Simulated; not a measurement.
This input for LuAs (WC-type structure) was spoiled on purpose:

```yaml
crystal:
  lattice:
    - [3.913243143418, 0.0, 0.0]
    - [-1.956621571709, 3.388967973385, 0.0]
    - [0.0, 0.0, 3.5790582223]
  atoms:
    - { symbol: Lu, position: [-3.700743415525e-17, 0.0, 0.0] }
    - { symbol: As, position: [0.6666666666667, 0.3333333333333, 0.5] }
basis:
  ecutwfc: 500
  ecutrho_ratio: 4
kpoints:
  mp_grid: { grid: [10, 10, 10] }
hamiltonian:
  xc: r2scan
  pseudopotentials: { kind: nc }
scf:
  occupations: { method: gaussian, width: 0.05 }
  max_iter: 60
output:
  forces: true
  stress: true
magnetization:
  spin_polarized: true
  spin_orbit: true
```

Launched as:
```sh
dft run input.yaml --threads 2 --pin off --max-ram 2662MiB --backend cpu --events-out ev --progress --plain --runs-dir out
```

What is wrong with it?

Spin-orbit coupling on scalar files. Against the sound input: magnetization: {"spin_polarized": true, "spin_orbit": true}; hamiltonian.pseudopotentials: {"kind": "nc"} (the cap on iterations is only a precaution).

What the program printed:

```
Error: 2 input errors — fix all and re-run
  1. inconsistent input (magnetization.spin_orbit, magnetization.noncollinear): true requires noncollinear: true — spin–orbit coupling acts on 2-spinor wavefunctions; set both flags
  2. inconsistent input (magnetization.spin_orbit, hamiltonian.pseudopotentials.kind): true requires a fully-relativistic hamiltonian.pseudopotentials.kind (nc_fr or paw_fr), or kind: all_electron without datasets and paw, which then solves Dirac's equation on LAPW. paw_fr resolves this project's PAW files (source: dft) by j as it reads them
```

The input was refused before any iteration. Run time: 0.02 s on 2 threads of Arm Neoverse V2, on a shared host, peak memory 0.031 GiB. The run before the change (r²SCAN, 500 eV, 10×10×10 mesh) gave:

| run | P (GPa) | gap on the mesh (eV) | cell moment (μB) | largest force component (eV/Å) |
| --- | --- | --- | --- | --- |
| sound | 0.0 | metal | – | 0.000 |

This is a trial structure: such lanthanide and actinide compounds mostly take the rock-salt structure.
